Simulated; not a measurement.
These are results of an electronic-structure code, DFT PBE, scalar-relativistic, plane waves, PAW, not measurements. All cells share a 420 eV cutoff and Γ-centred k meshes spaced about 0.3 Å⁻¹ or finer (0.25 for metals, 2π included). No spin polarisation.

All energies are static (0 K, no zero-point motion).

Compare these two cells of Sr2Al2O, each relaxed at this level.

A.

```cif
data_structure
_symmetry_space_group_name_H-M 'P3m1'
_symmetry_Int_Tables_number 156
_cell_length_a 4.3612
_cell_length_b 4.3612
_cell_length_c 8.5165
_cell_angle_alpha 90.000
_cell_angle_beta 90.000
_cell_angle_gamma 120.000
_cell_volume 140.28
loop_
_atom_site_label
_atom_site_type_symbol
_atom_site_symmetry_multiplicity
_atom_site_Wyckoff_symbol
_atom_site_fract_x
_atom_site_fract_y
_atom_site_fract_z
_atom_site_occupancy
Sr1 Sr 1 c 0.66667 0.33333 0.25808 1
Sr2 Sr 1 b 0.33333 0.66667 0.62109 1
Al1 Al 1 a 0.00000 0.00000 0.90473 1
Al2 Al 1 c 0.66667 0.33333 0.86825 1
O1 O 1 b 0.33333 0.66667 0.34786 1
```

B.

```cif
data_structure
_symmetry_space_group_name_H-M 'Pbam'
_symmetry_Int_Tables_number 55
_cell_length_a 5.3633
_cell_length_b 11.2685
_cell_length_c 3.8368
_cell_angle_alpha 90.000
_cell_angle_beta 90.000
_cell_angle_gamma 90.000
_cell_volume 231.88
loop_
_atom_site_label
_atom_site_type_symbol
_atom_site_symmetry_multiplicity
_atom_site_Wyckoff_symbol
_atom_site_fract_x
_atom_site_fract_y
_atom_site_fract_z
_atom_site_occupancy
Sr1 Sr 4 h 0.28978 0.36353 0.50000 1
Al1 Al 4 g 0.70437 0.90300 0.00000 1
O1 O 2 a 0.50000 0.50000 0.00000 1
```

Question: Which form is favoured at zero pressure, and by what margin per atom?

Answer: B is lower, by 81 meV/atom. A has space group P3m1 (No. 156), 28.1 Å³/atom and no gap on its mesh; B has space group Pbam (No. 55), 23.2 Å³/atom and no gap. Counting Al or Sr atoms around O (for each partner element, those within 1.25 times its shortest distance or 1.15 times the sum of covalent radii, where it is the nearest in units of that sum or under 1.3; a plus sign parts groups by distance over the sum of covalent radii), A has O 1+3 and B has O 6. The denser one is the lower, and pressure would at first widen the difference. In A, Sr on its first site has 3 O at 2.63 Å, 1 Al at 3.32 Å, 3 Al at 3.92 Å and 3 Sr at 3.99 Å; Al on its first site is surrounded by 3 Al at 2.54 Å; around O lie 1 Sr at 2.33 Å and 3 Sr at 2.63 Å; 2 more sites not described. In B, around Sr lie 2 O at 2.70 Å, 6 Al at 3.29–3.35 Å, 2 Al at 3.56 Å and 5 Sr at 3.71–3.84 Å; Al has 1 O at 1.93 Å, 1 Al at 3.10 Å, 6 Sr at 3.29–3.35 Å and 2 Sr at 3.56 Å; O has 2 Al at 1.93 Å and 4 Sr at 2.70 Å. Both come from trial cells of a structure search, whose lowest cell (P2/m, 27.2 Å³/atom) lies 26 meV/atom below the lower of the two.

Trial moments fell under 0.15 μB along the way in P3m1 and Pbam; another start might hold them. Cells relaxed within their symmetry can be saddle points. Some types were kept out of the candidates beforehand, so the set may lack a known form.

Wall time of the runs with 5 to 10 atoms in the input, where recorded: PBE single point (4 runs), 7.5 to 17 s each; PBE cell relaxation (3 runs), 64 s to 4.9 min each. They ran on one thread of AMD EPYC 9R45 (Zen 5). Launch command: `dft run input.yaml --threads 1 --pin off --max-ram 2560MiB --backend cpu --events-out ev --progress --plain --runs-dir out`. This isn't a like-for-like benchmark. The hosts were shared, so the times are rough. The program was a development build.
